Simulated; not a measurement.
The calculation used an electronic-structure code, DFT PBE, scalar-relativistic, plane waves, PAW. All cells share a 420 eV cutoff and Γ-centred k meshes spaced at most about 0.3 Å⁻¹ (about 0.25 or finer for metals, 2π included). No spin polarisation.

Temperature and zero-point effects are left out.

Two forms of Al3In2Sb5 were relaxed alike.

A.

```
Al In Sb
1.0
     5.65506    0.00000    0.00000
     0.00000   15.53538    0.00000
     0.00000    0.00000    3.06687
Al In Sb
3 2 5
Direct
  0.00000 0.15482 0.40905
  0.00000 0.00000 0.86615
  0.00000 0.84518 0.40905
  0.00000 0.67268 0.94613
  0.00000 0.32732 0.94613
  0.50000 0.59566 0.07243
  0.50000 0.40434 0.07243
  0.50000 0.19157 0.24171
  0.50000 0.00000 0.04522
  0.50000 0.80843 0.24171
```

B.

```
Al In Sb
1.0
     2.99941    0.00000    0.00000
     0.00000    4.93101    0.00000
     0.00000    0.00000   17.85965
Al In Sb
3 2 5
Cartesian
  0.0000 0.0000 0.0000
  0.0000 0.0000 3.2889
  0.0000 0.0000 14.5707
  0.0000 0.0000 6.9749
  0.0000 0.0000 10.8847
  0.0000 2.4655 1.6414
  0.0000 2.4655 4.8697
  0.0000 2.4655 8.9298
  0.0000 2.4655 12.9900
  0.0000 2.4655 16.2182
```

Question: Which would you expect to be lower, and how large is the difference?

Answer: A is lower, by 73 meV/atom. A has space group Pmm2 (No. 25), 26.9 Å³/atom and no gap on its mesh; B has space group Pmmm (No. 47), 26.4 Å³/atom and no gap. Counting Sb atoms around Al and In (those within 1.25 times the shortest such distance or 1.15 times the sum of covalent radii, 1.27 where that leaves under three; a plus sign parts nearer from farther groups), A has Al 2, In 2+2 and B has Al 4, In 4. A and B both hold Sb–Sb chains. Even the lower one lies +0.09 eV/atom against the reference forms of the elements (uncorrected), so neither is stable at this level. In A, around Al on a site of symmetry m lie 4 Al at 2.78–3.07 Å, 2 Sb at 2.93 Å and 2 In at 3.03–3.15 Å; around In lie 2 Al at 3.03–3.15 Å, 2 In at 3.07 Å, 2 Sb at 3.09 Å and 2 Sb at 3.64 Å; Sb on a site of symmetry m has 3 Sb at 2.97–3.07 Å, 2 In at 3.09 Å and 1 Sb at 3.35 Å; 3 more sites not described. In B, around Al on a site of symmetry mmm lie 4 Sb at 2.96 Å, 2 Al at 3.00 Å and 2 Al at 3.29 Å; In is surrounded by 2 In at 3.00 Å, 4 Sb at 3.15–3.24 Å and 1 Al at 3.69 Å; Sb on a site of symmetry mm2 is surrounded by 4 Al at 2.96–2.97 Å, 2 Sb at 3.00 Å and 2 Sb at 3.23–3.28 Å; 3 more sites not described. Both come from invented guesses.

Spin–orbit coupling, which can matter for Sb, is left out. Cells relaxed within their symmetry can be saddle points.
